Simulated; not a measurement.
# Co3W: rattling a relaxed structure

The structure comes from a generated guess, relaxed at this level; another structure or a mixture of phases may lie lower.

Computed with an electronic-structure code, DFT PBE, scalar-relativistic, plane waves, PAW. Cutoff 420 eV; k points 12×12×18 on the computed 4-atom cell (Γ-centred); Gaussian smearing, width 0.10 eV; collinear spin from starting moments -1.6 -0.8 -0.8 0.0 μB.

The cell below (4 atoms, space group Cmmm (No. 65)) is relaxed within its symmetry.

```
Co W
1.0
     2.57152   -3.55700    0.00000
     2.57152    3.55700    0.00000
     0.00000    0.00000    2.62911
Co W
3 1
Direct
  0.00000 0.00000 0.00000
  0.00000 0.50000 0.50000
  0.50000 0.00000 0.50000
  0.50000 0.50000 0.00000
```

For the test a repeat of it with 8 atoms (edges 4.39, 4.39, 5.26 Å) was strained at random (σ = 1.5 % a component), the atoms were moved at random (σ = 0.05 Å), and all was relaxed again on a coarse 6×6×4 mesh (in the run’s order of axes) with 0.20 eV smearing, with no symmetry imposed.

Spin–orbit coupling, which can matter for W, is left out. Another magnetic order may lie lower.

Q: What happens?

A: It returns, within 1 meV/atom of the unmoved cell on that mesh and with the same symmetry when read at 0.1 Å. So it is stable against the distortions that fit this cell and that this random move excites. Modes that don't fit the cell aren't tested.

Wall times, where recorded: PBE single point (8 atoms), 26 s; PBE cell relaxation (2 runs, 4 to 8 atoms), 5.6 to 7.1 min each. They ran on 4 threads of Intel Xeon at 2.7 GHz. Launch command: `dft run input.yaml --threads 4 --pin off --max-ram 8192MiB --backend cpu --events-out ev --progress --plain --runs-dir out`. This isn't a like-for-like benchmark. The hosts were shared with other jobs. The program was a development build.
